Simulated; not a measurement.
# GaAs: a single-point run

Aim: a sound single-point run of GaAs. The structure is shown as the input types it.

Program: an electronic-structure code. Level of theory: density functional or hybrid calculation with the settings of its input, plane waves (as first typed). These are calculated values, not measurements.

3 further runs of the same task are left out: 3 that didn't finish.

## (1) The structure to begin with

Symmetry: F-43m, No. 216, cubic system. Conventional cell: a = 5.666 Å, b = 5.666 Å, c = 5.666 Å, α = 90.00°, β = 90.00°, γ = 90.00°. Around Ga (site symmetry -43m) lie 4 As at 2.45 Å. Around As (site symmetry -43m) lie 4 Ga at 2.45 Å.

Coordinates:

```
CELL_PARAMETERS angstrom
0.00000 2.83309 2.83309
2.83309 0.00000 2.83309
2.83309 2.83309 0.00000
ATOMIC_POSITIONS crystal
Ga 0.00000 0.00000 0.00000
As 0.25000 0.25000 0.25000
```

## (2) The calculation

The input, input.yaml:

```yaml
crystal:
  lattice:
    - [0.0, 2.8330850957, 2.8330850957]
    - [2.8330850957, 0.0, 2.8330850957]
    - [2.8330850957, 2.8330850957, 0.0]
  atoms:
    - { symbol: Ga, position: [0.0, 0.0, 0.0] }
    - { symbol: As, position: [0.25, 0.25, 0.25] }
kpoints:
  mp_grid: { grid: [6, 6, 6] }
hamiltonian:
  xc: pbe
scf:
  occupations: { method: fixed }
  n_extra_bands: 4
  mixing: { beta: 0.005 }
  max_iter: 61
output:
  forces: true
  stress: true
  eigenvalues: true
```

Run with:

```console
$ dft run input.yaml --threads 4 --pin off --max-ram 3686MiB --backend cpu --events-out ev --progress --plain --runs-dir out
```

What happens when this is run?

This run ends as converged. Convergence says nothing about whether the input makes sense.

Look at the input: scf.mixing.beta is 0.005. What could go wrong: mixing too weak. Here it converged all the same; such a setting changes the road, not the converged state.

The test: delete scf.mixing.beta (the default then holds).

Time and hardware: of two timed runs behind this (inputs of 2 atoms), the shorter took 1.4 s of wall time and the longer 3.3 s, on 4 threads (processor not recorded). For example: PBE single point, 1.4 s. The program was a development build.
